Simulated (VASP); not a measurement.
TeMoS, 3 atoms in the cell. The cell holds a slab with vacuum, 3 atoms: a = 3.327 Å, b = 3.327 Å, c = 32.000 Å, α = 90.00°, β = 90.00°, γ = 120.00°. The cell was built by a generator and needn't be a form met in nature.

- Program: VASP 6.6.1
- Task: single point
- Functional: PBE
- Dispersion: D3(BJ)
- Potentials or basis: VASP PAW PBE potentials, release 64 (Mo_sv, S, Te)
- Cutoff: 520 eV
- k mesh: 9 × 9 × 1
- Occupations: gaussian, width 0.02 eV
- Spin: no spin polarisation
- Dipole correction: yes
- Further INCAR settings: ALGO = Normal; EDIFF = 1e-06; NBANDS = 20

Potentials or basis: VASP PAW PBE potentials, release 64 (Mo_sv, S, Te).

Run with:

```console
$ cat potpaw_PBE.64/Mo_sv/POTCAR potpaw_PBE.64/S/POTCAR potpaw_PBE.64/Te/POTCAR > POTCAR
$ mpirun -np 1 vasp_std > vasp.out
```

Hardware: 1 thread of Intel(R) Xeon(R) 6975P-C (Granite Rapids) (shared host).

Problem. How long does it take, and how much memory?

Solution. It took 91 s on 1 thread of Intel(R) Xeon(R) 6975P-C (Granite Rapids), with other jobs on the host, peak memory 0.48 GiB. Counts: scf iterations 24, k points 12.
